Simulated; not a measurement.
# ScB2 (AlB2 type): exact exchange against the cheap answer (a further series), part 2 of 2

How far do hybrid functionals move ScB2 (AlB2 type) from its cheap description, and at what price?

DFT at several levels, plane waves, PAW. Earlier steps stand in the parts before.

## 4. HSE06 form (fraction 0.15, screening 0.1 Å⁻¹)

input.yaml reads:

```yaml
crystal:
  lattice:
    - [3.1459761003, 0.0, 0.0]
    - [-1.5729880501, 2.7244952226, 0.0]
    - [0.0, 0.0, 3.5290054014]
  atoms:
    - { symbol: Sc, position: [0.0, 0.0, 0.0] }
    - { symbol: B, position: [0.3333333333, 0.6666666667, 0.5] }
    - { symbol: B, position: [0.6666666667, 0.3333333333, 0.5] }
basis:
  ecutwfc: 420
  ecutrho_ratio: 4
kpoints:
  mp_grid: { grid: [6, 6, 6] }
hamiltonian:
  xc: { preset: hse06, exx: { coeff: 0.15, omega: 0.1 } }
scf:
  occupations: { method: gaussian, width: 0.05 }
  n_extra_bands: 10
output:
  forces: true
  stress: true
  eigenvalues: true
  populations: true
  dos: { projected: true, de: 0.02 }
```

Started as:

```
$ dft run input.yaml --threads 4 --pin off --max-ram 8192MiB --backend cpu --events-out ev --progress --plain --runs-dir out
```

Output:

```text
Warning: output.stress: scf.convergence.dr2_threshold = 1e-7 eV (the SCF's general default) is looser than the 3e-10 eV advised for a printed stress (1e-10 eV for each atom of the cell: 3). What an SCF threshold leaves in a stress goes as its square root, and in the free energy as the threshold itself, and one threshold admits the most on a small cell: of the crystals measured, under no hybrid functional and no lock of the moments, on runs that ended without the residual-converged pass, on stresses that held no estimate of that error, the worst erred by over 100 MPa in a component at 1e-7 eV an atom and by under 5 at 1e-10. Set scf.convergence.dr2_threshold to 3e-10 eV or tighter. The threshold is an SCF's pass mark: one that does not reach it within its budget of iterations ends unconverged, or closes short of it on a stop that the run arms, and scf.convergence.dr2_threshold's page says what that costs each kind of run
Warning: output.stress: scf.exx.energy_threshold = 1e-6 eV is looser than the 3e-8 eV advised for a stress under a hybrid functional (1e-8 eV for each atom of the cell: 3). Every SCF of the exchange loop can meet its threshold on dr2 while the loop round them stops early: no threshold on dr2 bounds what that leaves in the stress. Set scf.exx.energy_threshold to 3e-8 eV or tighter. The threshold is the loop's pass mark: a loop that does not reach it within its budget of cycles ends unconverged, and scf.exx.energy_threshold's page has the law
Warning: RAYON_NUM_THREADS=4 ignored (pool sized by the plan → 4); use --threads N
scf.n_extra_bands = 10 over 9 filled bands (N_el = 17.0): the run solves 19 bands
exact exchange: scf.exx.singularity resolves to wigner_seitz, which cuts the screened interaction at the faces of the exchange supercell's Wigner-Seitz cell, so that each pair interacts once, at the shortest of its separations (the periodic images that this leaves out come, for a point-like exchange hole, to about 0.006 eV on a filled level). The cut falls within the interaction's reach, and what an exchange supercell this small leaves in the energy, the band gaps and, where it is computed, the pressure is not bounded here. The exchange supercell (the smallest cell that an SCF of this deck is solved on times the 6×6×6 mesh of the exchange sum) has its nearest image at L = 18.88 Å, 1.89 times the interaction's range 1/ω = 10.00 Å. A denser mesh of the exchange sum (kpoints.mp_grid; where a k-mesh is refused, the cell repeated along its short axes), shrinks what is left. The k-mesh (kpoints.mp_grid) can leave an error of its own, as it does under a semilocal functional: two runs of this structure under PBE, one on that k-mesh and one on a denser one or on the cell repeated (per cell), show about how large it is in the energy; in a metal the hybrid's can be larger than they show. Converge the k-mesh under the hybrid itself. See scf.exx.q_mesh
Engine: dft, aarch64-unknown-linux-gnu
Pseudopotentials: kind: paw
Pseudopotential: Sc, paw, valence charge 11, recommended cutoff 420 eV (normal), Sc.paw
Pseudopotential: B, paw, valence charge 3, recommended cutoff 420 eV (normal), B.paw
Functional definition: unnamed
  parameter a_1 = 0.15
  parameter omega_1 = 0.1/angstrom
  exchange = pbe_x + (-a_1)*pbe_x_sr(omega_1) + a_1*exact_x_sr(omega_1)
  correlation = pbe_c
Crystal: 3 atoms, lattice volume = 30.248 Å³
Basis set: ecut = 420 eV, 563 PW (Γ), exchange–correlation on 48×48×48 points (8 copies of the dense FFT grid, shifted against one another)
Bands: 19, of which v1, the nominal top of the filled ones, is band 9 counted from 1 (8 counted from 0)
Symmetry: 24 space group operations
Space group: P6/mmm (ITA 191), of the structure as read, at distance tolerance 3.1e-5 Å
k-points: 28 of 216
Non-local potential: Sc, projectors of the file, l = 0: 3, l = 1: 2, l = 2: 3, l = 3: 1
Non-local potential: B, projectors of the file, l = 0: 2, l = 1: 2, l = 2: 1
PAW form: soft (Blöchl's): semilocal exchange-correlation on the pseudo side does not see the compensation charge
PAW frozen core: Sc, regenerated for the run's functional, and the local potential with it (the file was generated under x = pbe(κ = 0.804, μ = 0.2195149727645171), c = pbe(β = 0.06672455060314922))
PAW frozen core: B, regenerated for the run's functional, and the local potential with it (the file was generated under x = pbe(κ = 0.804, μ = 0.2195149727645171), c = pbe(β = 0.06672455060314922))
PAW one-centre angular grid: Sc, 590 points (default); XC on 64 Gauss nodes
PAW one-centre angular grid: B, 110 points (default); XC on 64 Gauss nodes
Initial density: superposition of atomic densities (neutral atoms: chi_scale 0, normalization atom), corrected by the library's trained network
Initial wavefunctions: pseudopotential atomic-orbital guess
Functional: x = pbe(κ = 0.804, μ = 0.2195149727645171), c = pbe(β = 0.06672455060314922), warm-up for x = pbe(κ = 0.804, μ = 0.2195149727645171) + 0.15 (exact − pbe) at short range (hse, ω = 0.1 Å⁻¹), c = pbe(β = 0.06672455060314922)
SCF iter   1: F=—  HF=-2450.156103 eV  |F-HF|=—  |Δ(HF+E_count)|=         —  Δρ=3.17e-3  dr2=2.55e-3  ethr=1.77e-3  ⟨swp⟩=6.5  Hψ=2157  notcnv=0
preconditioner: auto → none  [insulator: Δε(μ)=0.068 eV  Ē_g=12.274 eV  σ=0.050 eV  W_gap=0.66  n_scr=8 (ndim 8)  ℏωp=20.3 eV  f_vac=0.000  D(μ)=2.86/eV (n_scr^D=28)]
iter 2 solved again at ethr=1.09e-6 eV; its pass at ethr=1.50e-5 eV (dr2=1.85e-4 eV) is discarded
SCF iter   2: F=—  HF=-2450.155388 eV  |F-HF|=—  |Δ(HF+E_count)|=   7.15e-4  Δρ=1.09e-3  dr2=1.84e-4  ethr=1.09e-6  ⟨swp⟩=2.0  Hψ=1692  notcnv=0  defer=1
SCF iter   3: F=—  HF=-2450.155382 eV  |F-HF|=—  |Δ(HF+E_count)|=   6.21e-6  Δρ=2.36e-4  dr2=7.87e-6  ethr=1.08e-6  ⟨swp⟩=2.0  Hψ=775  notcnv=0
SCF iter   4: F=—  HF=-2450.155387 eV  |F-HF|=—  |Δ(HF+E_count)|=   5.17e-6  Δρ=2.47e-5  dr2=6.65e-8  ethr=4.63e-8  ⟨swp⟩=3.0  Hψ=829  notcnv=0
SCF iter   5: F=—  HF=-2450.155387 eV  |F-HF|=—  |Δ(HF+E_count)|=   9.09e-8  Δρ=4.29e-6  dr2=1.65e-9  ethr=3.91e-10  ⟨swp⟩=4.0  Hψ=1069  notcnv=0
SCF iter   6: F=-2450.155387 eV  HF=-2450.155387 eV  |F-HF|=2.96e-11  |Δ(HF+E_count)|=  3.68e-10  Δρ=5.16e-7  dr2=3.86e-11  ethr=9.73e-12  ⟨swp⟩=3.0  Hψ=825  notcnv=0
SCF 1 converged in 6 iterations: F = -2450.155387 eV  dr2 = 3.86e-11
Initial density: handed on by an earlier stage of this run
Initial wavefunctions: those handed on with the density
Functional: x = pbe(κ = 0.804, μ = 0.2195149727645171) + 0.15 (exact − pbe) at short range (hse, ω = 0.1 Å⁻¹), c = pbe(β = 0.06672455060314922)
Exchange kernel: α = 0.1500, screened, ω = 0.1000 Å⁻¹, Wigner–Seitz truncation, v(0) = 3676.7274 eV·Å³, q-mesh 6×6×6, nearest image of the exchange supercell L = 18.88 Å, pair-density grid 15×15×15, without the augmentation charges, whose exchange is taken in its separable form by FFT convolution over the k-point mesh (sized by the pseudopotential files, 20×20×24 at the most), smooth part of the exact exchange by density-matrix convolution
Frozen-core exchange: fock
iter 1 solved again at ethr=2.26e-4 eV; its pass at ethr=1.00e-1 eV (dr2=3.84e-2 eV) is discarded
SCF iter   1: F=—  HF=-2450.464890 eV  |F-HF|=—  |Δ(HF+E_count)|=         —  Δρ=8.96e-3  dr2=4.04e-2  ethr=2.26e-4  ⟨swp⟩=3.8  Hψ=2366  notcnv=0
preconditioner: auto → none  [metal: Δε(μ)=0.033 eV  Ē_g=13.649 eV  σ=0.050 eV  W_gap=0.35  n_scr=8 (ndim 8)  ℏωp=20.3 eV  f_vac=0.000  D(μ)=4.29/eV (n_scr^D=70)]
SCF iter   2: F=—  HF=-2450.456732 eV  |F-HF|=—  |Δ(HF+E_count)|=   8.16e-3  Δρ=3.91e-3  dr2=6.79e-3  ethr=2.26e-4  ⟨swp⟩=3.3  Hψ=1392  notcnv=0
[... 5 lines left out ...]
SCF iter   8: F=-2450.456614 eV  HF=-2450.456622 eV  |F-HF|=8.39e-6  |Δ(HF+E_count)|=   2.71e-4  Δρ=1.88e-4  dr2=9.56e-5  ethr=2.80e-8  ⟨swp⟩=3.4  Hψ=1076  notcnv=0  defer=2
SCF iter   9: F=-2450.457114 eV  HF=-2450.457128 eV  |F-HF|=1.44e-5  |Δ(HF+E_count)|=   5.06e-4  Δρ=2.10e-4  dr2=6.11e-5  ethr=2.80e-8  ⟨swp⟩=4.0  Hψ=1269  notcnv=0
SCF iter  10: F=-2450.457190 eV  HF=-2450.457200 eV  |F-HF|=9.24e-6  |Δ(HF+E_count)|=   7.16e-5  Δρ=1.85e-4  dr2=4.02e-5  ethr=2.80e-8  ⟨swp⟩=3.0  Hψ=948  notcnv=0  defer=1
SCF iter  11: F=-2450.457187 eV  HF=-2450.457193 eV  |F-HF|=6.04e-6  |Δ(HF+E_count)|=   6.87e-6  Δρ=1.82e-4  dr2=3.19e-5  ethr=2.80e-8  ⟨swp⟩=3.2  Hψ=1022  notcnv=0  defer=1
SCF iter  12: F=-2450.457238 eV  HF=-2450.457240 eV  |F-HF|=2.81e-6  |Δ(HF+E_count)|=   4.77e-5  Δρ=1.21e-4  dr2=1.17e-5  ethr=2.80e-8  ⟨swp⟩=3.0  Hψ=835  notcnv=0  defer=1
SCF 2 stopped early in 12 iterations: F = -2450.457238 eV  dr2 = 1.17e-5
hybrid outer 1: dexx = +1.950e-2 eV, tail = 7.48e-5 eV
Exchange kernel: α = 0.1500, screened, ω = 0.1000 Å⁻¹, Wigner–Seitz truncation, v(0) = 3676.7274 eV·Å³, q-mesh 6×6×6, nearest image of the exchange supercell L = 18.88 Å, pair-density grid 15×15×15, without the augmentation charges, whose exchange is taken in its separable form by FFT convolution over the k-point mesh (sized by the pseudopotential files, 20×20×24 at the most), smooth part of the exact exchange by density-matrix convolution
Frozen-core exchange: fock
SCF iter   1: F=—  HF=-2450.457178 eV  |F-HF|=—  |Δ(HF+E_count)|=         —  Δρ=1.53e-4  dr2=8.61e-6  ethr=8.07e-7  ⟨swp⟩=3.7  Hψ=1261  notcnv=0
preconditioner: auto → none  [insulator: Δε(μ)=0.050 eV  Ē_g=13.534 eV  σ=0.050 eV  W_gap=0.52  n_scr=8 (ndim 8)  ℏωp=20.3 eV  f_vac=0.000  D(μ)=3.42/eV (n_scr^D=52)]
SCF iter   2: F=—  HF=-2450.457179 eV  |F-HF|=—  |Δ(HF+E_count)|=   1.52e-6  Δρ=4.90e-5  dr2=1.60e-6  ethr=4.37e-8  ⟨swp⟩=2.0  Hψ=771  notcnv=0
SCF iter   3: F=—  HF=-2450.457181 eV  |F-HF|=—  |Δ(HF+E_count)|=   1.89e-6  Δρ=8.68e-6  dr2=3.12e-7  ethr=4.64e-9  ⟨swp⟩=2.9  Hψ=830  notcnv=0  defer=2
SCF iter   4: F=—  HF=-2450.457182 eV  |F-HF|=—  |Δ(HF+E_count)|=   6.60e-7  Δρ=1.40e-5  dr2=1.77e-7  ethr=1.36e-10  ⟨swp⟩=3.2  Hψ=1079  notcnv=0  defer=6
SCF iter   5: F=-2450.457182 eV  HF=-2450.457182 eV  |F-HF|=1.02e-9  |Δ(HF+E_count)|=   2.83e-7  Δρ=3.47e-6  dr2=3.88e-9  ethr=1.36e-10  ⟨swp⟩=3.2  Hψ=959  notcnv=0  defer=4
SCF 3 converged in 5 iterations: F = -2450.457182 eV  dr2 = 3.88e-9
  Residual-converged pass: ⟨swp⟩=3.0  Hψ=870  notcnv=0  max |occ|·‖R‖ = 1.5e-6 eV (tolerance 1.5e-6 eV)  dr2=3.91e-9  dr2_onsite=2.09e-10  max |Δocc| = 1.1e-11
hybrid outer 2: dexx = +1.617e-5 eV, tail = 2.67e-8 eV, Δε = 7.45e-3 eV (about 5.20e-4 eV left of the loop's levels)
at 3 of the mixer's solves, all of them in the SCFs whose states led to this one, it left a direction of its history that read negative out of its fit and stepped the other way along it
hybrid SCF converged: 2 outer / 17 inner (+6 warm-up), last move |dexx| = 1.62e-5 eV, tail = 2.67e-8 eV
Stability not checked: this state was not tested for a lower state beside it, because the functional holds exact exchange (a hybrid, or Hartree-Fock), whose exchange loop this test does not read (fock_operator; see scf.lower_state_search)
Free energy (F): -2450.457182 eV
Frozen-core exchange: fock
Harris-Foulkes:  -2450.457182 eV  (|F-HF|=1.02e-9)
Internal energy: -2450.453102 eV  (E = F + TS)
E sigma→0 (E₀):  -2450.455142 eV
Entropy (-TS):   -0.004080 eV (-1.360 meV/atom)
Fermi energy:    12.080743 eV
--- Per-component energies (eV) ---
  E_band       = -113.669341
  E_kinetic    = 361.695833
  E_local      = -732.878126  (includes V_loc(G=0)·N_el)
  E_nonlocal   = 101.948096
  E_hartree    = 251.950786
  E_xc         = -149.842347
  E_vxc        = -182.350544  (∫ρ·V_xc dr)
  E_exx        = -28.716435  (= α·E_x^exact, valence–valence)
  E_paw        = -1104.703402  (= ΣΔE_a)
  E_vpaw       = -108.553458  (= ΣTr[D̂ρ^β])
  E_aug_tail   = 0.000002  (compensation charges beyond the density's cutoff)
  E_ewald      = -1149.793895
  E_core_change = -0.113614  (= ΣΔE_core)
  E_smearing   = -0.004080  (= −TS)
  E_closure    = -0.000000  (closes the sum)
  Σ components = -2450.457182   (vs F -2450.457182, Δ=0.00e0)
--- Forces (eV/Å), atoms counted from 1 ---
  atom   1  Sc     0.00000000     0.00000000     0.00000000
  atom   2  B      0.00000000    -0.00000000     0.00000000
  atom   3  B     -0.00000000     0.00000000     0.00000000
  max |Σ_I F_I| component: 3.70e-17 eV/Å
--- Stress (GPa, compression-positive) ---
       -1.676003       0.000000       0.000000
        0.000000      -1.676003       0.000000
        0.000000       0.000000      -1.513076
  P = ⅓ Tr σ = -1.6217 GPa (-16.217 kbar)
--- Band table (eV; the first three rows and the last of 28) ---
  k-point 0: bands = ["-38.9778", "-16.7709", "-16.4383", "-16.4383", "-0.7618", "10.0323", "10.8880", "10.8880", "11.8477", "16.7684", "16.7684", "17.5615", "17.5615", "19.1141", "19.1141", "19.5069", "21.8738", "22.2842", "30.5579"]
  k-point 1: bands = ["-38.9752", "-16.8196", "-16.4354", "-16.4354", "-0.4456", "8.3553", "11.1413", "11.1413", "13.4157", "15.8426", "15.8426", "16.9900", "16.9900", "19.5536", "20.4712", "20.4712", "22.1221", "22.7645", "29.4119"]
  k-point 2: bands = ["-38.9699", "-16.9146", "-16.4294", "-16.4294", "0.3250", "6.3684", "11.8328", "11.8328", "14.8305", "14.8305", "15.1075", "15.7611", "15.7611", "19.6625", "21.7964", "22.5468", "22.5468", "25.0284", "27.4011"]
  k-point 27: bands = ["-38.8879", "-16.8056", "-16.7762", "-16.7762", "4.1372", "4.1372", "7.2161", "10.1138", "10.1138", "17.3250", "18.5848", "18.5848", "19.0323", "19.0323", "20.1289", "23.8833", "23.8833", "25.3499", "28.9478"]
--- Löwdin populations: 3 sites ---
  site symbol       q [e]
     0     Sc     10.0335
     1      B      3.4674
     2      B      3.4674
  spilling = 0.001858 (of n_electrons = 17.000000)
```

It took 11 s on 4 threads of Arm Neoverse V1, shared host; peak memory 1.1 GiB.

Read off: volume 10.083 Å³/atom, pressure -1.62 GPa, no gap.

States per cell in windows of 1 eV (zero at the Fermi level), total and by projection:

```tsv
from	to	total	Sc 3d	B 2p
-7	-6	0.60	0.08	0.35
-6	-5	0.59	0.08	0.38
-5	-4	0.87	0.11	0.64
-4	-3	0.96	0.15	0.72
-3	-2	1.93	0.39	1.44
-2	-1	0.95	0.30	0.63
-1	0	0.62	0.35	0.26
0	1	0.71	0.51	0.16
1	2	0.38	0.29	0.08
2	3	0.33	0.24	0.08
3	4	1.42	1.06	0.27
4	5	1.92	1.58	0.25
5	6	2.82	2.23	0.38
```

Below -7 eV the file holds 1.4 more states, down to its end at -10 eV.

The projection uses the shells of the potentials' files: it has no valence p orbitals on Sc, so such weight is missing from the shares.

## 5. The sweep

This closing draws on all 2 parts.

| level | exact exchange | gap on the mesh (eV) | change of gap (eV) | pressure (GPa) | wall time | CPU time |
| --- | --- | --- | --- | --- | --- | --- |
| PBE (earlier series) | 0.00 | metal | 0 | -0.9 | 0.48 s | 1.4 s |
| HSE06 form (screening 0.15 Å⁻¹) | 0.25 | metal | 0 | -2.1 | 11 s | 37 s |
| PBE0 form (fraction 0.2) | 0.20 | metal | 0 | -2.4 | 12 s | 40 s |
| HSE06 form (fraction 0.15, screening 0.1 Å⁻¹) | 0.15 | metal | 0 | -1.6 | 11 s | 38 s |

Changes count from PBE. Times are on 4 threads of Arm Neoverse V1, shared host; the hybrid runs also made densities of states.

Every hybrid shown leaves the cell metallic on this mesh. The pressure spans -2.4 to -0.9 GPa, negative where a level wants a smaller cell on this coarse mesh, whose own error is in all of them. «metal» means no gap on the mesh; bands that overlap can still move apart without opening one. The median run with exact exchange took 28 times the CPU time of the cheap one. Gaps are over this coarse mesh alone, and total energies of different levels can't be compared. The program warned that the SCF threshold is loose for the stress of this hybrid run. For a metal under a hybrid functional this mesh is coarse.
